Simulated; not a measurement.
Level of theory: DFT PBE, scalar-relativistic, plane waves, PAW. All cells share a 420 eV cutoff and Γ-centred k meshes spaced at most about 0.3 Å⁻¹ (about 0.25 or finer for metals, 2π included). No spin polarisation.

Temperature and zero-point effects are left out.

Question: Which of these relaxed structures of ReP4Au3 is the lowest in energy?
A.

```xyz
8
Lattice="3.7942 0.0000 0.0000 0.0000 3.7942 0.0000 0.0000 0.0000 11.6314" Properties=species:S:1:pos:R:3 pbc="T T T"
Re    0.0000    0.0000    0.0000
P     0.0000    1.8971    7.3119
P     1.8971    0.0000    4.3195
P     0.0000    1.8971    1.2659
P     1.8971    0.0000   10.3656
Au    1.8971    1.8971    8.7902
Au    0.0000    0.0000    5.8157
Au    1.8971    1.8971    2.8412
```

B.

```xyz
8
Lattice="5.7959 0.0000 0.0000 0.0000 5.7959 0.0000 0.0000 0.0000 5.7959" Properties=species:S:1:pos:R:3 pbc="T T T"
Re    0.0000    0.0000    0.0000
P     1.3519    1.3519    1.3519
P     1.3519    4.4440    4.4440
P     4.4440    1.3519    4.4440
P     4.4440    4.4440    1.3519
Au    0.0000    0.0000    2.8980
Au    0.0000    2.8980    0.0000
Au    2.8980    0.0000    0.0000
```

Answer: B. The other, A, lies 117 meV/atom higher. Forms: B P-43m; A P-4m2. Counting P atoms around Au and Re (those within 1.25 times the shortest such distance or 1.15 times the sum of covalent radii, 1.27 where that leaves under three): B has Re 4, Au 4; A has Re 4, Au 4. Both come from invented guesses. Even the lowest of the cells shown lies +0.06 eV/atom against the elements.

Spin–orbit coupling, which can matter for Au and Re, is left out. Cells relaxed within their symmetry can be saddle points. Some types were kept out of the candidates beforehand, so the set may lack a known form.
